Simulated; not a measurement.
This GaP2 structure is the end of a relaxation. The cell was found from a proposed guess, not taken from experiment.

Computed with DFT PBE, scalar-relativistic, plane waves, PAW. Cutoff 420 eV, Γ-centred mesh, Gaussian smearing, no spin polarisation.

```xyz
12
Lattice="6.0231 0.0000 0.0000 0.0000 6.0231 0.0000 0.0000 0.0000 6.0231" Properties=species:S:1:pos:R:3 pbc="T T T"
Ga    0.0000    0.0000    0.0000
Ga    3.0116    0.0000    3.0116
Ga    0.0000    3.0116    3.0116
Ga    3.0116    3.0116    0.0000
P     0.6096    3.6211    5.4135
P     5.4135    2.4020    0.6096
P     5.4135    0.6096    3.6211
P     0.6096    5.4135    2.4020
P     3.6211    5.4135    0.6096
P     2.4020    0.6096    5.4135
P     3.6211    3.6211    3.6211
P     2.4020    2.4020    2.4020
```

The zero of energy is the elements' standard structures at the same level; no fitted shifts are applied. The references include black phosphorus.

(1) Find its symmetry and describe it.

(2) How far does it lie from the elements in energy?

(3) Is it a metal?

Answers

(1) Pa-3 (No. 205), the pyrite type. Conventional cell: a = 6.023 Å. Around Ga lie 6 P at 2.55 Å; around P lie 1 P at 2.11 Å and 3 Ga at 2.55 Å.

(2) −0.03 eV/atom. Whether it is stable depends on the other phases of the system, which aren't compared here.

(3) Yes, bands cross the Fermi level on the 6×6×6 mesh.

The last run used a 6×6×6 mesh for its 12-atom cell and Gaussian smearing of 0.10 eV. For metals, differences of a few meV/atom aren't resolved. The reference form of P is held partly by dispersion forces, which this level lacks. A later test with randomly moved atoms came back to the same energy, though modes that don't fit the test's cell weren't probed.

Time and hardware: of two of the runs behind this (PBE cell relaxation; inputs of 12 atoms), the shorter took 14 s of wall time and the longer 48 s, on one thread of Intel Xeon 6975P-C (Granite Rapids). Launch command: `dft run input.yaml --threads 1 --pin off --max-ram 2560MiB --backend cpu --events-out ev --progress --plain --runs-dir out`. The hosts were shared, so the times are rough. The program was a development build.
